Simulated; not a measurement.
Theory: DFT PBE, scalar-relativistic, plane waves, PAW. Settings: cutoff 420 eV, Γ-centred meshes spaced at most about 0.3 Å⁻¹, and about 0.25 Å⁻¹ or finer for metals (2π included), Gaussian smearing. No spin polarisation.

Each guess is relaxed in cell and atoms at zero pressure, on a coarse mesh first where it starts far from rest and then on a converged one. The steps can't lower the symmetry of the start, but it can rise. Energies are static (0 K, no zero-point motion).

Two unrelaxed guesses for Sc2BSb3:

Guess 1.

Space group P-6m2 (No. 187). a = 4.347 Å, b = 4.347 Å, c = 8.637 Å, α = 90.00°, β = 90.00°, γ = 120.00°
```json
{"atom": "Sc", "site": "2i", "symmetry": "3m.", "x": "0.6667", "y": "0.3333", "z": "0.2451"}
{"atom": "B", "site": "1a", "symmetry": "-6m2", "x": "0.0000", "y": "0.0000", "z": "0.0000"}
{"atom": "Sb", "site": "1b", "symmetry": "-6m2", "x": "0.0000", "y": "0.0000", "z": "0.5000"}
{"atom": "Sb", "site": "1c", "symmetry": "-6m2", "x": "0.3333", "y": "0.6667", "z": "0.0000"}
{"atom": "Sb", "site": "1d", "symmetry": "-6m2", "x": "0.3333", "y": "0.6667", "z": "0.5000"}
```

Guess 2.

Space group P6/mmm (No. 191). a = 4.547 Å, b = 4.547 Å, c = 7.876 Å, α = 90.00°, β = 90.00°, γ = 120.00°
```csv
atom,site,symmetry,x,y,z
Sc,2e,6mm,0.0000,0.0000,0.7694
B,1a,6/mmm,0.0000,0.0000,0.0000
Sb,2d,-6m2,0.3333,0.6667,0.5000
Sb,1b,6/mmm,0.0000,0.0000,0.5000
```

Task: Where do they end, and which end is lower?

Result: Guess 1 ends lower, by 0.91 eV/atom. Guess 1: P-6m2 at 23.6 Å³/atom → P-6m2 at 22.0 Å³/atom; Guess 2: P6/mmm at 23.5 Å³/atom → P6/mmm at 42.8 Å³/atom. The shortest distance is 2.92 Å (B–Sb and Sb–Sb) in the end of guess 1 and 2.05 Å (Sc–B) in the end of guess 2. The end of guess 1 holds Sb–Sb bonds in all directions (shortest 2.92 Å); in the end of guess 2 the shortest Sb–Sb distance is 3.20 Å, near bonding range too. End of guess 1. Conventional cell: a = 5.056 Å, c = 5.954 Å. Sc is surrounded by 2 Sc at 2.95–3.01 Å, 9 Sb at 3.27–3.28 Å and 3 B at 3.27 Å; B is surrounded by 5 Sb at 2.92–2.98 Å and 6 Sc at 3.27 Å; Sb on its first site has 3 Sb at 2.92 Å, 2 B at 2.98 Å and 6 Sc at 3.28 Å; 2 more sites not described. End of guess 2. Conventional cell: a = 5.547 Å, c = 9.626 Å. Sc is surrounded by 1 B at 2.05 Å and 1 Sb at 2.76 Å; around B lie 2 Sc at 2.05 Å; Sb on a site of symmetry -6m2 has 6 Sb at 3.20 Å; 1 more site not described.

Ends held by symmetry can be saddle points. Neither end is the lowest form computed: that has space group P3m1 (No. 156) and lies 0.58 eV/atom below the better end. Even the lowest of the cells shown lies +0.28 eV/atom against the elements. These runs have no spin–orbit coupling, which can matter for Sb. Some candidate types were left out of the draw beforehand, so a known form may be missing.
